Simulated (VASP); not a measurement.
Runs of VASP 6.6.1 on IrSe2. Symmetry: Fm-3m, No. 225, cubic system. Conventional cell: a = 6.244 Å, b = 6.244 Å, c = 6.244 Å, α = 90.00°, β = 90.00°, γ = 90.00°. Ir (site symmetry m-3m) has 8 Se at 2.70 Å as nearest neighbours. Se (site symmetry -43m) has 4 Ir at 2.70 Å as nearest neighbours. The cell comes from a database or a generator and needn't be the stable form of this composition.

```tsv
level	spin	U	gap on the mesh (eV)	pressure (GPa)	moment (μB)
PBE+U	collinear, random start	Ir d U = 6 eV	none	(b)	0.49
PBE+U	collinear, random start	Ir d U = 3 eV	none	(a)	0.08
r2SCAN+U	collinear, zero start	Ir d U = 4 eV	none	-8.2	0.00
r2SCAN+U	off	Ir d U = 4 eV	none	-8.2	-
r2SCAN+U	collinear, ferromagnetic start	Ir d U = 7 eV	none	1.2	1.19
```

Alike in all rows: task single point; potentials or basis VASP PAW PBE potentials, release 64 (Ir, Se); cell as given; k mesh 5 × 5 × 5; cutoff (eV) 520; smearing gaussian 0.05 eV.

Question: Estimate the missing entries.

Answer: (a) -6.2; (b) -6.4.

Caveats: the PAW data sets were made with another functional, which shifts forces and pressure a little (some runs); U without spin polarisation on a metal has little footing (some runs).

A k mesh can miss the band edges, and the runs leave out spin-orbit coupling on Ir, Se.

A gap of «none» marks a metal or a gap under the smearing width.

Not every run made on this cell is shown here.

Wall time of the runs with 3 atoms in the input: PBE+U single point (2 runs), 53 to 81 s each on one MPI rank of Intel Xeon Platinum 8375C (Ice Lake); r2SCAN+U single point (3 runs), 2.3 to 24 min each on one MPI rank of AMD EPYC 7571. Launch command: `mpirun -np 1 vasp_std > vasp.out`. Each time covers all that its run computed. The hosts were shared, so the times are rough.
